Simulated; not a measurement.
An ordered 4-atom cell of ZnCdS2 on the zincblende lattice (R3m), relaxed with r2SCAN, was run under altered settings. All numbers are computed, without spin polarisation but where a row says otherwise.

```xyz
4
Lattice="1.9836 1.1452 6.5659 -1.9836 1.1452 6.5659 0.0000 -2.2904 6.5659" Properties=species:S:1:pos:R:3 pbc="T T T"
Zn    1.9836    1.1452    6.5701
Cd    0.0000    0.0000    9.8094
S     0.0000    0.0000    7.2771
S     0.0000    0.0000   17.3804
```

The base run's other keys:
```yaml
kpoints:
  mp_grid: { grid: [4, 4, 4] }
hamiltonian:
  xc: hse06
scf:
  occupations: { method: fixed }
  n_extra_bands: 5
```

It takes 16 iterations with 1767 plane waves at 420 eV and 13 k points, and leaves a mean stress of +0.84 GPa. The gap over this mesh is 2.444 eV. It ran on 4 threads of Arm Neoverse N1 (shared host).

Outcomes, with energy and stress as changes against the base:
```tsv
setting	outcome	ΔF (meV/atom)	Δ mean stress (GPa)	gap on the mesh (eV)	iterations	wall time
PBE hybrid, exx coeff 0.05, omega 0.3 1/Å	converged	–	+0.8	1.514	13	38 s
PBE hybrid, exx coeff 0.75, omega 0.3 1/Å	converged	–	-1.0	4.192	23	55 s
scf.occupations: methfessel_paxton 0.05	converged	0.0	0.0	2.444	16	40 s
```
A dash marks a value that wasn't obtained or can't be compared. Stress is positive in compression. The base took 43 s.

- PBE hybrid, exx coeff 0.05, omega 0.3 1/Å. That is 5 % exact exchange, screened with ω = 0.3 1/Å, against HSE06's 25 % screened at 0.208 1/Å. The mean stress moves by +0.8 GPa and the gap on the mesh by -0.930 eV (to 1.514). Totals of different functionals aren't comparable.
- PBE hybrid, exx coeff 0.75, omega 0.3 1/Å. That is 75 % exact exchange, screened with ω = 0.3 1/Å, against HSE06's 25 % screened at 0.208 1/Å. The mean stress moves by -1.0 GPa and the gap on the mesh by +1.748 eV (to 4.192). Totals of different functionals aren't comparable.

Within 1 meV an atom, 0.1 GPa and 0.005 eV of the base stay: scf.occupations: methfessel_paxton 0.05.

The runs are scalar-relativistic, without spin-orbit coupling.

The stress of a hybrid is loosely converged in these runs.
